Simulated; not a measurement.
These are results of DFT PBE, scalar-relativistic, plane waves, PAW, not measurements. Settings: cutoff 420 eV, Γ-centred meshes spaced at most about 0.3 Å⁻¹, and about 0.25 Å⁻¹ or finer for metals (2π included), Gaussian smearing. Spin is collinear in cells that carry moments; the others ran without spin or lost their moments.

All energies are static (0 K, no zero-point motion).

Question: Order these relaxed structures of TiTe3Se by energy, lowest first, with the energy over the lowest of them.
A.
(no moments)
```cif
data_structure
_symmetry_space_group_name_H-M 'Pm-3m'
_symmetry_Int_Tables_number 221
_cell_length_a 5.2716
_cell_length_b 5.2716
_cell_length_c 5.2716
_cell_angle_alpha 90.000
_cell_angle_beta 90.000
_cell_angle_gamma 90.000
_cell_volume 146.50
loop_
_atom_site_label
_atom_site_type_symbol
_atom_site_symmetry_multiplicity
_atom_site_Wyckoff_symbol
_atom_site_fract_x
_atom_site_fract_y
_atom_site_fract_z
_atom_site_occupancy
Ti1 Ti 1 b 0.50000 0.50000 0.50000 1
Te1 Te 3 c 0.00000 0.50000 0.50000 1
Se1 Se 1 a 0.00000 0.00000 0.00000 1
```

B.
(parallel moments up to 2.0 μB)
```cif
data_structure
_symmetry_space_group_name_H-M 'Pm-3m'
_symmetry_Int_Tables_number 221
_cell_length_a 5.4108
_cell_length_b 5.4108
_cell_length_c 5.4108
_cell_angle_alpha 90.000
_cell_angle_beta 90.000
_cell_angle_gamma 90.000
_cell_volume 158.41
loop_
_atom_site_label
_atom_site_type_symbol
_atom_site_symmetry_multiplicity
_atom_site_Wyckoff_symbol
_atom_site_fract_x
_atom_site_fract_y
_atom_site_fract_z
_atom_site_occupancy
Ti1 Ti 1 a 0.00000 0.00000 0.00000 1
Te1 Te 3 c 0.00000 0.50000 0.50000 1
Se1 Se 1 b 0.50000 0.50000 0.50000 1
```

C.
(parallel moments up to 0.2 μB)
```cif
data_structure
_symmetry_space_group_name_H-M 'R-3m:H'
_symmetry_Int_Tables_number 166
_cell_length_a 6.6280
_cell_length_b 6.6280
_cell_length_c 11.5298
_cell_angle_alpha 90.000
_cell_angle_beta 90.000
_cell_angle_gamma 120.000
_cell_volume 438.64
loop_
_atom_site_label
_atom_site_type_symbol
_atom_site_symmetry_multiplicity
_atom_site_Wyckoff_symbol
_atom_site_fract_x
_atom_site_fract_y
_atom_site_fract_z
_atom_site_occupancy
Ti1 Ti 3 a 0.00000 0.00000 0.00000 1
Te1 Te 9 d 0.16667 0.33333 0.83333 1
Se1 Se 3 b 0.33333 0.66667 0.16667 1
```

D.
(no moments)
```cif
data_structure
_symmetry_space_group_name_H-M 'P4mm'
_symmetry_Int_Tables_number 99
_cell_length_a 4.8212
_cell_length_b 4.8212
_cell_length_c 9.4547
_cell_angle_alpha 90.000
_cell_angle_beta 90.000
_cell_angle_gamma 90.000
_cell_volume 219.77
loop_
_atom_site_label
_atom_site_type_symbol
_atom_site_symmetry_multiplicity
_atom_site_Wyckoff_symbol
_atom_site_fract_x
_atom_site_fract_y
_atom_site_fract_z
_atom_site_occupancy
Ti1 Ti 1 b 0.50000 0.50000 0.41963 1
Te1 Te 2 c 0.50000 0.00000 0.55624 1
Te2 Te 1 b 0.50000 0.50000 0.91893 1
Se1 Se 1 b 0.50000 0.50000 0.17759 1
```

Answer: D (0 meV/atom), C (78 meV/atom), A (153 meV/atom), B (661 meV/atom). Forms: D P4mm; C R-3m; A antiperovskite type, Pm-3m; B antiperovskite type, Pm-3m. Counting Te or Ti atoms around Se (for each partner element, those within 1.25 times its shortest distance or 1.15 times the sum of covalent radii, where it is the nearest in units of that sum or under 1.3; a plus sign parts groups by distance over the sum of covalent radii; the shortest distance is added where it exceeds 1.18 times the sum of covalent radii): D has Se 1+1; C has Se 6 from 3.3 Å; A has Se 12 from 3.7 Å; B has Se 6. All come from invented guesses.

No dispersion correction is applied, so the spacing and binding between layers, chains or molecules are poorly described (P4mm), and this can change margins and order among such cells. These runs have no spin–orbit coupling, which can matter for Te. The magnetic state reached may not be the lowest. Cells relaxed within their symmetry can be saddle points. Some types were kept out of the candidates beforehand, so the set may lack a known form.
